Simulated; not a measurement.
Method: DFT PBE, scalar-relativistic, plane waves, PAW. All cells share a 420 eV cutoff and Γ-centred k meshes spaced about 0.3 Å⁻¹ or finer (0.25 for metals, 2π included). No spin polarisation.

These are static total energies at zero pressure.

Compare these two cells of Zr₄Si₃, each relaxed at this level.

A.

```cif
data_structure
_symmetry_space_group_name_H-M 'I-43m'
_symmetry_Int_Tables_number 217
_cell_length_a 6.4591
_cell_length_b 6.4591
_cell_length_c 6.4591
_cell_angle_alpha 90.000
_cell_angle_beta 90.000
_cell_angle_gamma 90.000
_cell_volume 269.47
loop_
_atom_site_label
_atom_site_type_symbol
_atom_site_symmetry_multiplicity
_atom_site_Wyckoff_symbol
_atom_site_fract_x
_atom_site_fract_y
_atom_site_fract_z
_atom_site_occupancy
Zr1 Zr 8 c 0.30180 0.30180 0.30180 1
Si1 Si 6 b 0.50000 0.00000 0.00000 1
```

B.

```cif
data_structure
_symmetry_space_group_name_H-M 'I-43d'
_symmetry_Int_Tables_number 220
_cell_length_a 8.1229
_cell_length_b 8.1229
_cell_length_c 8.1229
_cell_angle_alpha 90.000
_cell_angle_beta 90.000
_cell_angle_gamma 90.000
_cell_volume 535.95
loop_
_atom_site_label
_atom_site_type_symbol
_atom_site_symmetry_multiplicity
_atom_site_Wyckoff_symbol
_atom_site_fract_x
_atom_site_fract_y
_atom_site_fract_z
_atom_site_occupancy
Zr1 Zr 16 c 0.18203 0.68203 0.81797 1
Si1 Si 12 a 0.00000 0.25000 0.37500 1
```

Question: Which form is favoured at zero pressure, and by what margin per atom?

Answer: B is lower, by 245 meV/atom. A has space group I-43m (No. 217), 19.2 Å³/atom and no gap on its mesh; B has space group I-43d (No. 220), 19.1 Å³/atom and no gap. Counting Si atoms around Zr (those within 1.25 times the shortest such distance or 1.15 times the sum of covalent radii, 1.27 where that leaves under three; a plus sign parts nearer from farther groups), A and B both have Zr 3+3. Both come from trial cells of a structure search.

Trial moments fell under 0.15 μB along the way in I-43m and I-43d; another start might hold them. With atoms moved at random, B came back. A had no clear such test and can be a saddle point.

Wall time of the runs, where recorded: PBE single point (2 runs, 7 to 14 atoms), 8.9 to 35 s each on one thread; PBE cell relaxation (2 runs, 7 to 14 atoms), 38 to 93 s each on one thread; PBE phonon run, 9.8 min on 3 threads. They ran on Intel Xeon Platinum 8488C (Sapphire Rapids). Launch command of the longest: `dft run input.yaml --threads 3 --pin off --max-ram 7680MiB --backend cpu --events-out ev --progress --plain --runs-dir out`. The times give a sense of scale, and aren't a controlled comparison. The hosts were shared with other jobs. The program was a development build.
